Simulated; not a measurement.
GaSb (wurtzite), relaxed with r2SCAN in a PAW code. Space group P6_3mc (No. 186), hexagonal; conventional cell a = 4.324 Å, c = 7.120 Å, 28.82 Å³ an atom. Ga has 4 Sb at 2.65–2.66 Å; Sb has 4 Ga at 2.65–2.66 Å.

The axes x, y and z are those of this cell:
```yaml
crystal:
  lattice:
    - [4.32364, 0.00000, 0.00000]
    - [-2.16182, 3.74438, 0.00000]
    - [0.00000, 0.00000, 7.11996]
  atoms:
    - { symbol: Ga, position: [0.33333, 0.66667, 0.00045] }
    - { symbol: Ga, position: [0.66667, 0.33333, 0.50045] }
    - { symbol: Sb, position: [0.33333, 0.66667, 0.37455] }
    - { symbol: Sb, position: [0.66667, 0.33333, 0.87455] }
```

Unstrained: With r2SCAN the gap is 0.407 eV and direct, at Γ. The HSE06 gap is direct at Γ: 0.702 eV. Meshes: r2SCAN 12×12×4, HSE06 6×6×4. Strains are changes of length per length. After each strain the atoms were relaxed again with r2SCAN within the symmetry that the strain leaves, so tilts or polar shifts that break it weren't tested; points keep the names that they have in the unstrained zone. Spin-unpolarised throughout. Whether this structure exists isn't addressed.

Task: For epitaxial -1.0 % in the xy plane, how far does the free direction move, and what happens to the gap?

Result: The normal strain at zero normal stress is +0.37 %, 0.37 of the in-plane strain with the sign turned. r2SCAN: the gap goes from 0.407 to 0.470 eV (+0.063 eV); with r2SCAN the top three valence levels at Γ, grouped 2+1 from the top over 198 meV, become 2+1 over 319 meV. HSE06: the gap goes from 0.702 to 0.820 eV (+0.118 eV).

Task: Apply epitaxial +2.0 % in the xy plane, free normal strain -0.63 %. How far does the gap move, against the unstrained cell?

Result: r2SCAN: the gap goes from 0.407 to 0.130 eV (-0.277 eV); so small a gap is at the limit of these settings; with r2SCAN the top three valence levels at Γ, grouped 2+1 from the top over 198 meV, become 2+1 over 24 meV. HSE06: the gap goes from 0.702 to 0.411 eV (-0.291 eV). The r2SCAN energy rises by 9.5 meV an atom.

Task: Estimate what epitaxial -4.0 % in the xy plane, free normal strain +1.54 % does to the gap.

Result: r2SCAN: the gap goes from 0.407 to 0.452 eV (+0.045 eV); with r2SCAN the top three valence levels at Γ, grouped 2+1 from the top over 198 meV, become 2+1 over 790 meV. HSE06: the gap goes from 0.702 to 0.821 eV (+0.119 eV). The r2SCAN energy rises by 39.8 meV an atom.

Task: Apply epitaxial +1.0 % in the xy plane, free normal strain -0.32 %. How far does the gap move, against the unstrained cell?

Result: r2SCAN: the gap goes from 0.407 to 0.267 eV (-0.140 eV); with r2SCAN the top three valence levels at Γ, grouped 2+1 from the top over 198 meV, become 2+1 over 104 meV. HSE06: the gap goes from 0.702 to 0.555 eV (-0.147 eV). The r2SCAN energy rises by 2.6 meV an atom.

Task: For epitaxial -2.0 % in the xy plane, how far does the free direction move, and what happens to the gap?

Result: The normal strain at zero normal stress is +0.73 %, 0.37 of the in-plane strain with the sign turned. r2SCAN: the gap goes from 0.407 to 0.504 eV (+0.097 eV); with r2SCAN the top three valence levels at Γ, grouped 2+1 from the top over 198 meV, become 2+1 over 453 meV. HSE06: the gap goes from 0.702 to 0.861 eV (+0.159 eV).

Task: Estimate what epitaxial -3.0 % in the xy plane, free normal strain +1.13 % does to the gap.

Result: r2SCAN: the gap goes from 0.407 to 0.499 eV (+0.092 eV); with r2SCAN the top three valence levels at Γ, grouped 2+1 from the top over 198 meV, become 2+1 over 611 meV. HSE06: the gap goes from 0.702 to 0.863 eV (+0.161 eV). The r2SCAN energy rises by 21.7 meV an atom.

Task: For epitaxial +3.0 % in the xy plane, how far does the free direction move, and what happens to the gap?

Result: The normal strain at zero normal stress is -1.07 %, 0.36 of the in-plane strain with the sign turned. r2SCAN: the gap goes from 0.407 to 0.044 eV (-0.363 eV); so small a gap is at the limit of these settings; with r2SCAN the top three valence levels at Γ, grouped 2+1 from the top over 198 meV, become 2+1 over 15 meV. HSE06: the gap goes from 0.702 to 0.207 eV (-0.495 eV).

Task: For epitaxial +4.0 % in the xy plane, how far does the free direction move, and what happens to the gap?

Result: The normal strain at zero normal stress is -1.30 %, 0.32 of the in-plane strain with the sign turned. r2SCAN: gap 0.41 before, 0 after (eV); it has closed. HSE06: the gap goes from 0.702 to 0.042 eV (-0.660 eV); so small a gap is at the limit of these settings.

No spin-orbit coupling is included; it can move band edges with weight on the heavy atoms by tenths of an eV.

The meshes of the hybrids are coarse, so their gaps aren't converged to the digits shown.

The splittings at Γ are without spin-orbit coupling, which exceeds them in such compounds, regroups them and changes the shifts of the gap.

Wall times with 4 atoms in the input: r2SCAN single point (9 runs), 14 to 16 s each on 2 threads; HSE06 single point (9 runs), 50 to 86 s each on one NVIDIA H100 GPU, with 2 threads. They ran on 2 threads of AMD EPYC 7R13 (Zen 3), plus one NVIDIA H100 GPU for 9 of the runs. Each time covers all that its run computed. The hosts were shared, and the program was a development build.
